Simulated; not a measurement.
SrTe built on the CsCl prototype, relaxed with r2SCAN, was run under altered settings. All numbers are computed, without spin polarisation but where a row says otherwise.

```yaml
crystal:
  lattice:
    - [4.07897, 0.00000, 0.00000]
    - [0.00000, 4.07897, 0.00000]
    - [0.00000, 0.00000, 4.07897]
  atoms:
    - { symbol: Sr, position: [0.00000, 0.00000, 0.00000] }
    - { symbol: Te, position: [0.50000, 0.50000, 0.50000] }
```

The base run's other keys:
```yaml
kpoints:
  mp_grid: { grid: [4, 4, 4] }
hamiltonian:
  xc: hse06
scf:
  occupations: { method: fixed }
  n_extra_bands: 4
```

It takes 15 iterations with 1357 plane waves at 420 eV and 10 k points, and leaves a mean stress of -0.09 GPa. The gap over this mesh is 1.082 eV. It ran on 4 threads of Arm Neoverse N1, with other jobs on the host.

Outcomes, with energy and stress as changes against the base:
```
                                    setting    outcome  ΔF (meV/atom)  Δ mean stress (GPa)  gap on the mesh (eV)  iterations  wall time
   PBE hybrid, exx coeff 1.0, omega 0.5 1/Å  converged              –                 -0.7                 1.569          19       20 s
      PBE hybrid, exx coeff 0.4, unscreened  converged              –                 -0.3                 2.539          17       16 s
     PBE hybrid, exx coeff 0.15, unscreened  converged              –                 +0.2                 1.211          13       15 s
PBE hybrid, exx coeff 0.4, omega 0.2078 1/Å  converged              –                 -0.3                 1.486          16       17 s
      PBE hybrid, exx coeff 1.5, unscreened    refused              –                    –                     –           –     0.05 s
    scf.occupations: methfessel_paxton 0.05  converged            0.0                  0.0                 1.082          15       15 s
```
A dash marks a value that wasn't obtained or can't be compared. Stress is positive in compression. The base took 15 s.

- PBE hybrid, exx coeff 1.0, omega 0.5 1/Å. That is 100 % exact exchange, screened with ω = 0.5 1/Å, against HSE06's 25 % screened at 0.208 1/Å. The mean stress moves by -0.7 GPa and the gap on the mesh by +0.487 eV (to 1.569). Totals of different functionals aren't comparable.
- PBE hybrid, exx coeff 0.4, unscreened. That is 40 % exact exchange, at all ranges, against HSE06's 25 % screened at 0.208 1/Å. The mean stress moves by -0.3 GPa and the gap on the mesh by +1.457 eV (to 2.539). Totals of different functionals aren't comparable.
- PBE hybrid, exx coeff 0.15, unscreened. That is 15 % exact exchange, at all ranges, against HSE06's 25 % screened at 0.208 1/Å. The mean stress moves by +0.2 GPa and the gap on the mesh by +0.129 eV (to 1.211). Totals of different functionals aren't comparable.
- PBE hybrid, exx coeff 0.4, omega 0.2078 1/Å. That is 40 % exact exchange, screened with ω = 0.2078 1/Å, against HSE06's 25 % screened at 0.208 1/Å. The mean stress moves by -0.3 GPa and the gap on the mesh by +0.404 eV (to 1.486). Totals of different functionals aren't comparable.
- PBE hybrid, exx coeff 1.5, unscreened. The program doesn't start. Error: invalid value for `hamiltonian.xc.exx.coeff`: must be finite and in (0, 1]; got 1.5

Within 1 meV an atom, 0.1 GPa and 0.005 eV of the base stay: scf.occupations: methfessel_paxton 0.05.

Spin-orbit coupling is left out, which matters wherever the heavy atoms make up the band edges.

The stress of a hybrid is loosely converged in these runs.

The meshes of the hybrids are coarse, so their gaps aren't converged to the digits shown.
